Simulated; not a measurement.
Slab of fcc Cu (100), 5 layers

The slab is cut from the fcc crystal, the stable phase, as relaxed on PAW files (11.44 Å³/atom), with 16 Å of vacuum and a dipole correction:

```
Cu
1.0
     2.52884    0.00000    0.00000
     0.00000    2.52884    0.00000
     0.00000    0.00000   23.15260
Cu
5
Cartesian
  0.0000 0.0000 8.0000
  1.2644 1.2644 9.7881
  0.0000 0.0000 11.5763
  1.2644 1.2644 13.3645
  0.0000 0.0000 15.1526
```

Level of theory: DFT with r²SCAN, scalar-relativistic, in the program; a Γ-centred 14×14×1 k mesh, Fermi–Dirac smearing of 0.05 eV, no spin polarisation. LAPW: all electrons, basis error target 1 meV/atom; PAW: frozen-core files, cutoff 500 eV.

The bulk energy comes from a cell in the slab's orientation on a 14×14×10 mesh. The surface energy is (E(slab) − N·E(bulk))/2A at zero smearing, the mean of both faces; thin slabs carry quantum-size effects.

The PAW files were made under PBE.

Q: As cut, the LAPW slab lies 1.419 eV above 5 atoms of bulk. What surface energy is that?

A: Over two faces of 6.40 Å² it is 111.0 meV/Å², and times 16.02 J/m² per eV/Å² that gives γ = 1.778 J/m².

Q: What do relaxation and the other method give, and what work function comes out?

A: 

```tsv
method	γ as cut (J/m²)	γ relaxed (J/m²)	Φ as cut (eV)	Φ relaxed (eV)
LAPW	1.778	1.757	4.50	4.46
PAW	1.776	1.755	4.50	4.46
```

Q: How do the spacings between the planes relax?

A: From the bottom face up: d12 -3.5 % of 1.788 Å, d23 +0.3 % of 1.788 Å, d34 +0.3 % of 1.788 Å, d45 -3.5 % of 1.788 Å.

Q: What changes if the vacuum is set to 9 Å?

A: LAPW then gives: no gap, work function 4.45 eV; PAW: no gap, work function 4.44 eV. The program warns that the vacuum is too thin.

Q: What changes if the images along the normal are cut off in place of the dipole correction?

A: LAPW then gives: no gap, work function 4.45 eV; PAW: no gap, work function 4.46 eV.

Q: A 2p core hole is made on one atom of each kind in every 1×1 cell (PAW hole dataset, neutral cell, valence without spin). What does it cost by layer?

A: layer 1 942.57 eV, layer 2 942.81 eV, layer 3 942.81 eV. Shifts between layers mean more than the absolute values, and a whole layer of holes screens otherwise than one hole.

Q: In the relaxed 1×1 cell, replace the outer, then the middle Cu by Zn, which changes a whole layer. What shift does this Z+1 picture give?

A: E(outer) − E(middle) = -0.19 eV by LAPW and -0.19 eV by PAW; a positive value puts the surface line at higher binding energy.

Time and hardware: 15 timed runs behind this (inputs of 2 to 5 atoms) needed 5.1 s to 2.3 min of wall time each (median 44 s), on 2 threads of Intel Xeon 6975P-C (Granite Rapids). Launch command: `dft run input.yaml --threads 2 --pin off --max-ram 4096MiB --backend cpu --events-out ev --progress --plain --runs-dir out`. The hosts were shared, so the times are rough. The program was a development build.
